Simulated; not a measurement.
**Guessed and relaxed cells of SrPd₂**

Recipe of this trial structure of SrPd₂: random cell by space group and Wyckoff sites (P6/mmm, No. 191). Lengths were set from tabulated atomic sizes, so they are only a guess.

POSCAR.start

```
Sr Pd
1.0
     3.87634    0.00000    0.00000
    -1.93817    3.35701    0.00000
     0.00000    0.00000    4.82296
Sr Pd
1 2
Direct
  0.00000 0.00000 0.50000
  0.33333 0.66667 0.00000
  0.66667 0.33333 0.00000
```

Method: DFT PBE, scalar-relativistic, plane waves, PAW. Cutoff 420 eV, Gaussian smearing, Γ-centred meshes. Cell and atoms relax first on a coarse mesh and then on a finer one. In between, the cell is made exact in the group found at 0.06 Å. In metals the finer mesh still leaves noise of several meV/atom or more. The steps can't lower the symmetry of their start. No spin polarisation in the relaxation; trial moments died out in a coarse test.

POSCAR.end

```
Sr Pd
1.0
     4.45808    0.00000    0.00000
    -2.22904    3.86081    0.00000
     0.00000    0.00000    4.22235
Sr Pd
1 2
Direct
  0.00000 0.00000 0.50000
  0.33333 0.66667 0.00000
  0.66667 0.33333 0.00000
```

The symmetry stays P6/mmm (No. 191). The end has the AlB2 type. The volume per atom grows by 15.8 %, from 20.9 to 24.2 Å³. The shortest distance goes from 2.24 Å (Pd–Pd) to 2.57 Å (Pd–Pd). The ratio c/a of the conventional cell changes by a factor of 0.76. The energy falls by about 0.74 eV/atom (the start's value is from the coarse mesh).

```json
{"Volume per atom": "24.22 Å³", "Density": "6.87 g/cm³", "Formation energy": "−0.49 eV/atom", "Gap on the 12×12×12 mesh of the 3-atom cell": "0 eV (a metal)"}
```

Energies over the elements count from the elements' standard structures at the same level, with no fitted energy shifts. A negative formation energy is needed for stability but isn't enough: competing phases decide.

The last run used Gaussian smearing of 0.10 eV. Symmetry constrained the relaxation, so the result can be a saddle point. In all, the 3 runs took 74 s on 1 thread of Arm Neoverse V2 (shared host).
